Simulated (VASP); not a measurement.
Runs of VASP 6.6.1 on TaN. The structure is cubic, space group F-43m (No. 216). Conventional cell: a = 4.982 Å, b = 4.982 Å, c = 4.982 Å, α = 90.00°, β = 90.00°, γ = 90.00°. Ta (site symmetry -43m) has 4 N at 2.16 Å as nearest neighbours. N (site symmetry -43m) has 4 Ta at 2.16 Å as nearest neighbours. The cell comes from a database or a generator and needn't be the stable form of this composition.

```tsv
level	spin	U	fixed moment (μB)	gap on the mesh (eV)	pressure (GPa)	moment (μB)
PBEsol	collinear, ferromagnetic start	-	-	none	-30.5	0.00
PBEsol	collinear, zero start	-	-	none	-30.5	0.00
PBEsol+U	collinear, ferromagnetic start	Ta d U = 4 eV	-	none	-24.5	(a)
PBEsol+U	collinear, ferromagnetic start	Ta d U = 4 eV	3	-	0.0	3.00
PBEsol	collinear, random start	-	-	none	-30.6	0.00
```

Alike in all rows: task single point; potentials or basis VASP PAW PBE potentials, release 64 (Ta_pv, N); cell as given; k mesh 7 × 7 × 7; cutoff (eV) 520; smearing gaussian 0.05 eV.

**Question.** Estimate the missing entries.

**Answer.** (a) 0.03.

Caveats: the PAW data sets were made with another functional, which shifts forces and pressure a little; the pressure on the cell as given is tens of GPa (some runs); the moment is held away from its start (some runs); the total moment is fixed, so each spin has its own Fermi level (some runs).

A k mesh can miss the band edges, and the runs leave out spin-orbit coupling on Ta.

A gap of «none» marks a metal or a gap under the smearing width.

Wall-clock times with 2 atoms in the input: PBEsol single point (3 runs), 9.6 to 14 s each; PBEsol+U single point (2 runs), 14 to 19 s each. They ran on one MPI rank of Intel Xeon 6975P-C (Granite Rapids). Launch command: `mpirun -np 1 vasp_std > vasp.out`. The times give a sense of scale, and aren't a controlled comparison. The hosts were shared with other jobs.
